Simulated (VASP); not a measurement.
# BaTiO₃: band structure

BaTiO₃, Pm-3m (no. 221), 5 atoms in the cell. PBE; PAW potentials Ba_sv, Ti_sv, O (PBE set).

What the run is for: bands; k points a path segment: 32; Route: fixed density (ICHARG 11).

## Input

INCAR.step1:
```
GGA = PE ; ISMEAR = 0
SIGMA = 0.03 ; LWAVE = False
LCHARG = True ; NBANDS = 45
PREC = Accurate ; LASPH = True
LREAL = False ; ALGO = Normal
EDIFF = 1E-7 ; NELM = 120
GGA_COMPAT = False ; ENCUT = 640
EFERMI = MIDGAP ; LMAXMIX = 6
```

INCAR.step2, as INCAR.step1 but for:
```
- LCHARG = True
+ LCHARG = False
+ ICHARG = 11
```

KPOINTS.step1:
```
Automatic mesh
0
Gamma
  7 7 7
  0 0 0
```

KPOINTS.step2:
```
path GXMGRX,MR
32
line-mode
reciprocal
 0.0000000000  0.0000000000  0.0000000000  G
 0.0000000000  0.5000000000  0.0000000000  X

 0.0000000000  0.5000000000  0.0000000000  X
 0.5000000000  0.5000000000  0.0000000000  M

 0.5000000000  0.5000000000  0.0000000000  M
 0.0000000000  0.0000000000  0.0000000000  G

 0.0000000000  0.0000000000  0.0000000000  G
 0.5000000000  0.5000000000  0.5000000000  R

 0.5000000000  0.5000000000  0.5000000000  R
 0.0000000000  0.5000000000  0.0000000000  X

 0.5000000000  0.5000000000  0.0000000000  M
 0.5000000000  0.5000000000  0.5000000000  R
```

POSCAR:
```
BaTiO3
1.0
    4.0060000000      0.0000000000      0.0000000000
    0.0000000000      4.0060000000      0.0000000000
    0.0000000000      0.0000000000      4.0060000000
Ba Ti O
1 1 3
Direct
    0.5000000000      0.5000000000      0.5000000000
    0.0000000000      0.0000000000      0.0000000000
    0.0000000000      0.0000000000      0.5000000000
    0.0000000000      0.5000000000      0.0000000000
    0.5000000000      0.0000000000      0.0000000000
```

Commands (each step's output is kept before the next begins):
```
cat potpaw_PBE.64/Ba_sv/POTCAR potpaw_PBE.64/Ti_sv/POTCAR potpaw_PBE.64/O/POTCAR > POTCAR
cp INCAR.step1 INCAR
cp KPOINTS.step1 KPOINTS
mpirun -np 1 vasp_std > vasp.out
cp INCAR.step2 INCAR
cp KPOINTS.step2 KPOINTS
mpirun -np 1 vasp_std > vasp.out
```

## Result

- Smallest gap over path and mesh (eV): 1.741
- Fermi level (eV): 4.652

Limits: PBE gaps are mostly well below measured ones; spin-orbit coupling is off, though it shifts bands of the heavy elements by a tenth of an eV or more.

VASP 6.6.1 took 298 s on 1 core (AMD EPYC 9R45 (Zen 5)), a shared host.
